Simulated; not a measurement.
PtTe2 (1T monolayer) under strain

PtTe2 (1T monolayer), relaxed with r2SCAN in a plane-wave code. The sheet's in-plane cell has a = 3.983 Å, b = 3.983 Å (γ = 120.0°), and its outermost atoms lie 2.79 Å apart along the normal. Pt has 6 Te at 2.69 Å; Te has 3 Pt at 2.69 Å.

The axes x, y and z are those of this cell:
```xyz
3
Lattice="3.9834 0.0000 0.0000 -1.9917 3.4497 0.0000 0.0000 0.0000 30.5266" Properties=species:S:1:pos:R:3 pbc="T T F"
Pt    0.0000    0.0000    9.0000
Te    0.0000    2.2998   10.3973
Te    1.9917    1.1499    7.6027
```
Two periodic directions, a and b.

Unstrained: With PBE the valence top lies at Γ and the conduction bottom at Γ–K (0.73 of the way from Γ), 0.710 eV higher; the smallest vertical gap, at Γ–M (0.40 of the way from Γ), is 1.116 eV. With r2SCAN the valence top lies at Γ and the conduction bottom at Γ–K (0.73 of the way from Γ), 0.859 eV higher; the smallest vertical gap, at Γ–M (0.40 of the way from Γ), is 1.295 eV. With HSE06 the valence top lies at Γ and the conduction bottom at Γ–K (0.73 of the way from Γ), 1.112 eV higher; the smallest vertical gap, at Γ–M (0.40 of the way from Γ), is 1.558 eV. Meshes: PBE 12×12×1, r2SCAN 12×12×1, HSE06 6×6×1. Strains are changes of length per length. After each strain the atoms were relaxed again with r2SCAN within the symmetry that the strain leaves, so tilts or polar shifts that break it weren't tested; points keep the names that they have in the unstrained zone. Note: simulated data, non-magnetic, for a generated structure that need not be the stable one.

Changes of the least gap in eV (an overlap counts as a negative gap):
```json
{"strain": "in-plane biaxial -0.5 %", "area change (%)": "-1.0", "space group": "–", "PBE": "-0.062", "r2SCAN": "-0.063", "HSE06": "-0.066", "energy rise, r2SCAN (meV/atom)": "0.5"}
{"strain": "uniaxial -1.0 % along y", "area change (%)": "-1.0", "space group": "–", "PBE": "-0.107", "r2SCAN": "-0.111", "HSE06": "–", "energy rise, r2SCAN (meV/atom)": "0.9"}
{"strain": "uniaxial +5.0 % along x", "area change (%)": "+5.0", "space group": "–", "PBE": "-0.086", "r2SCAN": "-0.070", "HSE06": "–", "energy rise, r2SCAN (meV/atom)": "26.3"}
{"strain": "in-plane biaxial +1.5 %", "area change (%)": "+3.0", "space group": "–", "PBE": "+0.092", "r2SCAN": "+0.127", "HSE06": "+0.097", "energy rise, r2SCAN (meV/atom)": "6.6"}
```

In-plane biaxial -0.5 %. HSE06: the gap goes from 1.112 to 1.046 eV (-0.066 eV); with r2SCAN the top three valence levels at Γ, grouped 2+1 from the top over 708 meV, become 2+1 over 788 meV. Stress change with r2SCAN, compression positive: xx +0.49, yy +0.49 N/m. For HSE06, dE_g/d ln A = 6.5 eV over this step.

Uniaxial -1.0 % along y, other directions held. r2SCAN: the gap goes from 0.859 to 0.748 eV (-0.111 eV); the edges go from Γ → Γ–K (0.73) to Γ → Γ–K (0.72); with r2SCAN the top three valence levels at Γ, grouped 2+1 from the top over 708 meV, become 1+1+1 over 832 meV. Stress change with r2SCAN, compression positive: xx +0.22, yy +0.76 N/m.

Uniaxial +5.0 % along x, other directions held. r2SCAN: the gap goes from 0.859 to 0.789 eV (-0.070 eV); the edges go from Γ → Γ–K (0.73) to Γ → Γ–M (0.44); with r2SCAN the top three valence levels at Γ, grouped 2+1 from the top over 708 meV, become 1+1+1 over 611 meV. Stress change with r2SCAN, compression positive: xx -3.42, yy -0.88 N/m.

In-plane biaxial +1.5 %. HSE06: the gap goes from 1.112 to 1.209 eV (+0.097 eV); the edges go from Γ → Γ–K (0.73) to Γ → Γ–M (0.44); with r2SCAN the top three valence levels at Γ, grouped 2+1 from the top over 708 meV, become 2+1 over 486 meV. Stress change with r2SCAN, compression positive: xx -1.34, yy -1.34 N/m.

Spin-orbit coupling is left out, which matters wherever the heavy atoms make up the band edges.

Where an edge lies off the special points, it is a point of the mesh or the k point where a search put PBE's edge or least direct gap, reused for the other functionals, whose own edges may lie a little apart.

The meshes of the hybrids are coarse, so their gaps aren't converged to the digits shown.

For some runs the program warns that the potential is rough where the density is thin, which bears on empty states near the vacuum.

The splittings at Γ are without spin-orbit coupling, which exceeds them in such compounds, regroups them and changes the shifts of the gap.

Wall times with 3 atoms in the input: PBE single point (5 runs), 5.5 to 13 s each; r2SCAN single point (5 runs), 13 to 32 s each; HSE06 single point (3 runs), 2.8 to 3.3 min each. They ran on 4 threads of Arm Neoverse V1. Launch command: `dft run input.yaml --threads 4 --pin off --max-ram 5529MiB --backend cpu --events-out ev --progress --plain --runs-dir out`. Each time covers all that its run computed. The hosts were shared, and the program was a development build.
